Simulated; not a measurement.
Co3Si8Ni: computed properties

All numbers below come from DFT PBE, scalar-relativistic, plane waves, PAW.

Cutoff 420 eV; k points 8×8×8 on the computed 12-atom cell (Γ-centred); Gaussian smearing, width 0.10 eV; no spin polarisation.

The structure is relaxed at this level of theory with its symmetry kept, and needn't be the ground state of this composition.

```yaml
crystal:
  lattice:
    - [5.37058, 0.00000, 0.00000]
    - [0.00000, 5.37058, 0.00000]
    - [0.00000, 0.00000, 5.37058]
  atoms:
    - { symbol: Co, position: [0.50000, 0.00000, 0.50000] }
    - { symbol: Co, position: [0.50000, 0.50000, 0.00000] }
    - { symbol: Co, position: [0.00000, 0.50000, 0.50000] }
    - { symbol: Si, position: [0.74786, 0.25214, 0.74786] }
    - { symbol: Si, position: [0.25214, 0.25214, 0.25214] }
    - { symbol: Si, position: [0.74786, 0.74786, 0.25214] }
    - { symbol: Si, position: [0.25214, 0.74786, 0.74786] }
    - { symbol: Si, position: [0.25214, 0.74786, 0.25214] }
    - { symbol: Si, position: [0.74786, 0.74786, 0.74786] }
    - { symbol: Si, position: [0.25214, 0.25214, 0.74786] }
    - { symbol: Si, position: [0.74786, 0.25214, 0.25214] }
    - { symbol: Ni, position: [0.00000, 0.00000, 0.00000] }
```

- Space group: Pm-3m (No. 221)
- Volume per atom: 12.91 Å³
- Formation energy from the elements' standard states (uncorrected): -0.465 eV/atom
- Kohn–Sham band gap: none (metal)
- Density of states at the Fermi level: 3.9 states/eV per cell
- Orbital (Löwdin) character within 0.5 eV of the Fermi level: Si 3p 44 %, Co 3d 35 %, unprojected 9 %

A magnetic start lost its moments in a first run, so spin was left out; other magnetic orders weren't tried.

The cell was found from a structure generator's guess, not taken from experiment. Löwdin shares on free-atom orbitals overweight diffuse shells.

Wall-clock times with 12 atoms in the input, where recorded: PBE single point (2 runs), 34 s to 1.7 min each; PBE cell relaxation, 2.2 min. They ran on one thread of AMD EPYC 7R43 (Zen 3). Launch command: `dft run input.yaml --threads 1 --pin off --max-ram 2560MiB --backend cpu --events-out ev --progress --plain --runs-dir out`. This isn't a like-for-like benchmark. The hosts were shared, and the program was a development build.
